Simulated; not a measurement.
CrSi2As4 (MoSi2N4-type monolayer) by several functionals

All numbers come from an electronic-structure code. These are computed values for a non-magnetic cell that may be hypothetical; none is a measurement.

The cell is CrSi2As4 (MoSi2N4-type monolayer); cell and atoms were relaxed with r2SCAN. In-plane lattice: a = 3.559 Å, b = 3.559 Å, γ = 120.0°; thickness between the outer nuclei 9.67 Å. Around Cr lie 6 As at 2.48 Å; around As lie 1 Si at 2.34 Å and 3 Cr at 2.48 Å and 1 As at 2.77 Å; around Si lie 4 As at 2.33–2.34 Å; around As lie 3 Si at 2.33 Å.

```cif
data_structure
_symmetry_space_group_name_H-M 'P 1'
_symmetry_Int_Tables_number 1
_cell_length_a 3.5594
_cell_length_b 3.5594
_cell_length_c 43.0193
_cell_angle_alpha 90.000
_cell_angle_beta 90.000
_cell_angle_gamma 120.000
_cell_volume 472.00
loop_
_atom_site_label
_atom_site_type_symbol
_atom_site_fract_x
_atom_site_fract_y
_atom_site_fract_z
_atom_site_occupancy
Cr1 Cr 0.00000 0.00000 0.30219 1
As1 As 0.33333 0.66667 0.33442 1
As2 As 0.33333 0.66667 0.26996 1
Si1 Si 0.33333 0.66667 0.38891 1
Si2 Si 0.33333 0.66667 0.21547 1
As3 As 0.66667 0.33333 0.41462 1
As4 As 0.66667 0.33333 0.18976 1
```
Two periodic directions, a and b.

Relaxed lattice by functional, symmetry kept:

| functional | k mesh | a (Å) | thickness (Å) |
| --- | --- | --- | --- |
| PBE | 12×12×1 | 3.577 | 9.79 |
| r2SCAN | 12×12×1 | 3.559 | 9.67 |

Band edges at fixed r2SCAN geometry:

| level | k mesh | gap (eV) | kind | edges | least direct gap (eV) |
| --- | --- | --- | --- | --- | --- |
| PBE | 12×12×1 | 0.25 | indirect | Γ–M (0.10) → K | 0.37 |
| PBE+SOC | 12×12×1 | 0.24 | indirect | Γ–M (0.08) → K | 0.33 |
| r2SCAN | 12×12×1 | 0.30 | indirect | Γ–M (0.08) → K | 0.41 |
| HSE06 | 6×6×1 | 0.48 | direct | K | 0.48 |
| PBE0 | 6×6×1 | 1.06 | direct | K | 1.06 |

PBE, PBE+SOC: smearing of 0.02 eV; the others have fixed occupations.
Wave cutoffs: 420 eV, 500 eV (r2SCAN).
Points off the special ones are mesh points or PBE's searched band edges, reused at the other levels.

With HSE06 the gap is 0.48 eV and direct, at K. Spin-orbit coupling changes the PBE gap by -0.010 eV, to 0.24 eV.

r2SCAN covers 22 % of the step from PBE to HSE06, while HSE06 needs about 30 times r2SCAN's rough cost (on a coarser mesh). For gaps to 0.1 eV, spin-orbit coupling (up to 0.04 eV here) can be left out. The levels disagree on the kind of gap: direct with HSE06, PBE0; indirect with PBE, PBE+SOC, r2SCAN.

Only the levels marked +SOC include spin-orbit coupling.

For some runs the program warns that the potential is rough where the density is thin, which bears on empty states near the vacuum.

Cost: 7 timed runs behind this (inputs of 7 atoms) took 10 s to 9.3 min of wall time each (median 53 s), on 4 threads of Intel Xeon 6975P-C (Granite Rapids). Of these: PBE band structure, 10 s; r2SCAN single point, 16 s; PBE relaxation, 32 s; r2SCAN relaxation, 53 s; HSE06 single point, 9.3 min; PBE0 single point, 9.3 min. Launch command: `dft run input.yaml --threads 4 --pin off --max-ram 5529MiB --backend cpu --events-out ev --progress --plain --runs-dir out`. Each time covers all that its run computed. The hosts were shared with other jobs. The program was a development build.
